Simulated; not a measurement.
**Mg2Cu2SbAs, a cell with a point defect**

```xyz
6
Lattice="-6.0105 2.9613 2.9349 3.0638 0.0101 3.0421 3.0438 3.0081 0.0302" Properties=species:S:1:pos:R:3 pbc="T T T"
Sb    0.2797    5.7927    5.7881
As    0.1210    3.1760    3.0407
Mg    3.1015    2.9447    3.2003
Mg   -3.1278    3.1548    2.8943
Cu    1.3920    1.5138    1.5569
Cu    1.4293    4.3654    4.5014
```

Level: LDA, collinear spin; 420 eV; 3×5×5 (shifted by 0.5, 0, 0.5 steps) mesh; fermi-dirac occupations (width 0.1 eV); the program, fixed geometry.

The state carries no moments; the state need not be the lowest.

(1) Where is the largest force?

(2) What happens at the Fermi level?

(3) What is the formation energy?

(4) Give the Bader charges.

Origin: a cell with a point defect, so it need not be a known compound. Caveats: the k mesh is coarse if the cell is a metal; atoms or cell far from equilibrium.

Results:

(1) The largest is on Sb1: 5.22 eV/Å, components (-2.88, 3.47, 2.62). It makes 175° with the line to a nearest neighbour, Cu6 at 2.24 Å, pointing away from it.

(2) It is a metal, with about 0.35 states/eV a cell as the mean within 0.25 eV of the Fermi level, mostly Sb p (31 %), As p (30 %) and Cu d (13 %).

(3) -0.08 eV an atom against the elements' usual phases (free molecules for gases, crystals otherwise, with no correction for O₂ or N₂), so it is bound against them; other compounds may still compete. Relaxing would lower it.

(4) Bader charges in e: Mg +1.51, Cu -0.74 to -0.57, Sb -0.83, As -0.88. In the mean Mg gives up most and As takes most.

Cost: the run behind this (6 atoms in its input) took 3.1 min of wall time on one thread (processor not recorded). The program was a development build.
